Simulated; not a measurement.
## YP (CsCl-type structure)

The computed numbers are results of PBE, scalar-relativistic (no spin polarisation) in a plane-wave PAW code at 420 eV, 10×10×10 k-mesh, Gaussian smearing of 0.05 eV; PAW files: the program's generated set soft_2.

```xyz
2
Lattice="3.4733 0.0000 0.0000 0.0000 3.4733 0.0000 0.0000 0.0000 3.4733" Properties=species:S:1:pos:R:3 pbc="T T T"
Y     0.0000    0.0000    0.0000
P     1.7366    1.7366    1.7366
```

The start was a prototype's sites filled with these elements. The Crystallography Open Database lists the compound in space group Fm-3m (rock salt), so this is a trial structure.

The run above is the reference. The same cell was run again with other input settings; several of them aren't fit for production, so the rows show the settings' effect and aren't properties of the material.

```tsv
keys changed	outcome	ΔE (meV/atom)	P (GPa)	gap on the mesh (eV)	cell moment (μB)	largest force component (eV/Å)	SCF iterations	rough core-seconds	new warnings
none (reference)	converged	0.0	0.0	metal	–	0.000	–	–	–
accuracy: "high"; hamiltonian.dispersion: "d3bjatm"	converged	–	-2.9	metal	–	0.000	8	1.8	–
basis.xc_grid: 2; scf.algorithm: "density_mixing"	converged	0.0	0.0	metal	–	0.000	7	1.4	–
scf.eigensolver.kind: "davidson"	converged	0.0	0.0	metal	–	0.000	6	1.4	–
```

These changes also left energy (to 0.1 meV/atom), pressure, gap, moment and forces as in the reference: scf.algorithm: "density_mixing" | scf.mixing.algorithm: "anderson"; scf.mixing.beta: 0.1; scf.mixing.ndim: 4; basis.xc_grid: 3 | accuracy: "high" | scf.initial_density.chi_scale: 0.1; scf.lower_state_search: "light".

ΔE is the energy with the smearing extrapolated to zero. It is left out where the change alters the Hamiltonian or the spin treatment. The varied runs start from atomic densities (corrected by the program's trained start where that serves), with the default search for lower states unless a row changes it.

(1) What happens with these changes: accuracy: "low"; hamiltonian.pseudopotentials: {"kind": "paw", "source": "jth"}?

(2) What happens with these changes: hamiltonian.hubbard: {"sites": [{"species": "Y", "l": "d", "u_eff": 5.0}], "double_counting": "amf"}?

Answers:

(1) outcome converged, P (GPa) 0.0, gap on the mesh (eV) metal, largest force component (eV/Å) 0.000, SCF iterations 7, rough core-seconds 1.4, new warnings cutoff below recommended; radial quadrature taken.

(2) outcome converged, P (GPa) 0.0, gap on the mesh (eV) metal, largest force component (eV/Å) 0.000, SCF iterations 7, rough core-seconds 2.5, new warnings filled band counts differ across k points.

Changing scf.eigensolver.kind only steers the path to self-consistency, so the energy stays within 0.5 meV/atom.

Changing scf.algorithm only steers the path to self-consistency, so the energy stays within 0.5 meV/atom.

Other pseudopotential files need their own cutoff; where it is too low, pressure and moments show the cutoff and not the files.

The pair part of a dispersion correction pulls inward (a three-body part mostly pushes out), and in metals and ionic crystals with large ions it often overbinds.

Of the reference: A displaced or strained copy of the relaxed cell lay 4.0 meV/atom lower, so the structure isn't a true minimum at this level, unless the mesh, which matters in a metal, makes it so.

Hardware for the timed runs behind this: 2 threads of Arm Neoverse V2. The hosts were shared, and the program was a development build.
